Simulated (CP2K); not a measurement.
TiO:

```
Ti O
1.0
     3.00939    0.00000    0.00000
     0.00000    3.00939    0.00000
     0.00000    0.00000    3.68042
Ti O
1 1
Direct
  0.00000 0.00000 0.00000
  0.00000 0.00000 0.50000
```

The cell was built by a generator and needn't be a form met in nature.

Base run:

```yaml
Program: CP2K 2026.2
Functional: PBEsol
Potentials_or_basis: POTENTIAL_UZH Ti GTH-PBE-q12, O GTH-PBE-q6; TZVP-MOLOPT-PBE-GTH basis
Density_cutoff: 11565 eV
k_mesh: 9 × 9 × 7
Occupations: fermi-dirac, width 0.05 eV
Spin: no spin polarisation
```

Its results: band gap on the k mesh none (metal or under the smearing width); pressure -2.7 GPa.

Problem. After a change of settings the same cell gave: band gap on the k mesh none (metal or under the smearing width); pressure -5.3 GPa. Which change was it?
A. functional from PBEsol to vdW-DF2
B. functional from PBEsol to optB88-vdW
C. functional from PBEsol to LDA
D. functional from PBEsol to TASK

Solution. C.

LDA binds more tightly than PBEsol, so the same cell stands under less pressure.

Caveats: the potentials were made for another functional, which shifts forces and pressure; the basis of atomic orbitals isn't converged, which shifts pressures, moduli and gaps; semilocal functionals often make such compounds metallic where correlation or magnetic order opens a gap, which also shifts bond lengths.

Run times: 7 timed runs behind this (inputs of 2 atoms) needed 25 to 64 s of wall time each (median 28 s), on one thread of AMD EPYC 9R45 (Zen 5). Launch command: `OMP_NUM_THREADS=1 cp2k.psmp -i tio_charges.inp -o tio_charges.out`. The hosts were shared, so the times are rough.
